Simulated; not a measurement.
**CsBr (element-swapped structure): how the settings move a relaxation**

Question: which choices in the input matter for CsBr (element-swapped structure)?

Method: reference: DFT PBE, plane waves, PAW, scalar-relativistic, no spin polarisation.

1 further run of the same task is left out (it didn't finish).

## 1. The system as given

It takes space group Fm-3m (No. 225, cubic). The conventional cell has a = 7.082 Å, b = 7.082 Å, c = 7.082 Å, α = 90.00°, β = 90.00°, γ = 90.00°. Cs (site symmetry m-3m) is surrounded by 6 Br at 3.54 Å. Br (site symmetry m-3m) is surrounded by 6 Cs at 3.54 Å.

Coordinates:

```
Cs Br
1.0
     0.00000    3.54080    3.54080
     3.54080    0.00000    3.54080
     3.54080    3.54080    0.00000
Cs Br
1 1
Cartesian
  0.0000 0.0000 0.0000
  3.5408 3.5408 3.5408
```

## 2. The reference run

input.yaml reads:

```yaml
crystal:
  lattice:
    - [0.0, 3.540795, 3.540795]
    - [3.540795, 0.0, 3.540795]
    - [3.540795, 3.540795, 0.0]
  atoms:
    - { symbol: Cs, position: [0.0, 0.0, 0.0] }
    - { symbol: Br, position: [0.5, 0.5, 0.5] }
  symmetry: { tolerance: 0.0003 }
kpoints:
  mp_grid: { grid: [5, 5, 5], shift: [0, 0, 0] }
magnetization:
  spin_polarized: false
scf:
  occupations: { method: fermi_dirac }
hamiltonian:
  pseudopotentials: { kind: paw }
  xc: pbe
basis:
  ecutwfc: 420
output:
  forces: true
  stress: true
  eigenvalues: true
relax:
  max_steps: 40
  cell: {}
```

Command:

```console
> dft run input.yaml --threads 1 --pin off --max-ram 2560MiB --backend cpu --events-out ev --progress --plain --runs-dir out
```

## 3. Variant: mp_grid.grid [6, 6, 6], chi_scale 0.3

input.yaml: that of step 2 with these lines changed.

```diff
@@ -10,3 +10,3 @@
 kpoints:
-  mp_grid: { grid: [5, 5, 5], shift: [0, 0, 0] }
+  mp_grid: { grid: [6, 6, 6], shift: [0, 0, 0] }
 magnetization:
@@ -15,2 +15,3 @@
   occupations: { method: fermi_dirac }
+  initial_density: { chi_scale: 0.3 }
 hamiltonian:
@@ -24,2 +25,6 @@
   eigenvalues: true
+  write_density: true
+  write_potential: true
+  elf: true
+  volumetric_format: npy
 relax:
```

## 4. Changing settings: n_extra_bands 1

input.yaml: that of step 2 with these lines changed.

```diff
@@ -15,2 +15,3 @@
   occupations: { method: fermi_dirac }
+  n_extra_bands: 1
 hamiltonian:
@@ -24,2 +25,6 @@
   eigenvalues: true
+  write_density: true
+  write_potential: true
+  elf: true
+  volumetric_format: npy
 relax:
```

## 5. Variant: occupations.method methfessel_paxton, occupations.width 0.005, n_extra_bands 2, preconditioner local_kerker

input.yaml: that of step 2 with these lines changed.

```diff
@@ -14,3 +14,5 @@
 scf:
-  occupations: { method: fermi_dirac }
+  occupations: { method: methfessel_paxton, width: 0.005 }
+  n_extra_bands: 2
+  mixing: { preconditioner: local_kerker }
 hamiltonian:
```

**Question.** What will these runs give? Wanted: for each run, ending; energy change; pressure; gap; force.

The runs gave:

| run | ending | energy change | pressure (GPa) | gap (eV) | force (eV/Å) | cycles | time |
| --- | --- | --- | --- | --- | --- | --- | --- |
| reference | converged | 0 | 0.0 | 4.28 | 0.00 | 26 | 3.4 s |
| 1: mp_grid.grid [6, 6, 6], chi_scale 0.3 | converged | 0.0 meV/atom | 0.0 | 4.28 | 0.00 | 31 | 5.1 s |
| 2: n_extra_bands 1 | converged | 0.0 meV/atom | 0.0 | 4.28 | 0.00 | 26 | 3.1 s |
| 3: occupations.method methfessel_paxton, occupations.width 0.005, n_extra_bands 2, preconditioner local_kerker | converged | 0.0 meV/atom (σ→0) | 0.0 | 4.28 | 0.00 | 28 | 3 s |

Times don't compare one to one where runs were asked for different outputs or read a saved state (see the inputs); cycles may leave out searches for a lower state.

Of the converged runs whose energies compare with the reference's, none moves it noticeably. The gap of the reference lacks spin-orbit coupling, though the cell holds Cs.

The gaps are Kohn-Sham values of a semilocal functional, not quasiparticle or optical gaps. Such gaps usually fall short of the measured ones.

Time and hardware: 4 of the runs behind this (inputs of 2 atoms) took 3 to 5.1 s of wall time each, on one thread of Intel Xeon Platinum 8559C (Emerald Rapids). The hosts were shared, and the program was a development build.
